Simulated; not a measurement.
LaCoO3 with crystal.symmetry, scf.eigensolver.kind, basis.ecutwfc changed

Computed with a plane-wave PAW code (scalar-relativistic, PAW set soft_2): PBE+U (Co 5 eV), no spin polarisation, 420 eV cutoff, k-mesh 6×6×6. These are the settings of the reference run.

Cell:

```yaml
crystal:
  lattice:
    - [3.82221, 0.00000, 0.00000]
    - [0.00000, 3.82221, 0.00000]
    - [0.00000, 0.00000, 3.82221]
  atoms:
    - { symbol: La, position: [0.00000, 0.00000, 0.00000] }
    - { symbol: Co, position: [0.50000, 0.50000, 0.50000] }
    - { symbol: O, position: [0.00000, 0.50000, 0.50000] }
    - { symbol: O, position: [0.50000, 0.50000, 0.00000] }
    - { symbol: O, position: [0.50000, 0.00000, 0.50000] }
```

The reference run of this cell is solved again as a single point with these keys changed:

| key | reference run | changed run |
| --- | --- | --- |
| crystal.symmetry | not typed | {detect: false} |
| scf.eigensolver.kind | not typed | davidson |
| basis.ecutwfc | 420 | 250 eV |

Question: Does this change matter?

Answer: 

| quantity | reference run | changed run |
| --- | --- | --- |
| energy, changed less reference (meV an atom) | 0 | 1859.1 |
| pressure (GPa) | 0.0 | -5.3 |
| largest force (eV/Å) | 0.00 | 0.00 |
| gap on the mesh (eV) | 1.20 | 0.85 |

The energy moves by 1859 meV an atom (9.30 eV for the cell). It took 12 iterations.

Caveats: a single point, atoms not relaxed again; semilocal functionals make gaps too small and can close them; the changed cutoff lies under the advised one, so the shift is an error of the basis.

Time and hardware: of two timed runs behind this (inputs of 5 atoms), the shorter took 3.7 s of wall time and the longer 4.3 s, on 8 threads of Arm Neoverse V1. For example: PBE+U cell relaxation, 4.3 s. Launch command: `dft run input.yaml --threads 8 --pin off --max-ram 14336MiB --backend cpu --events-out ev --progress --plain --runs-dir out`. The hosts were shared, and the program was a development build.
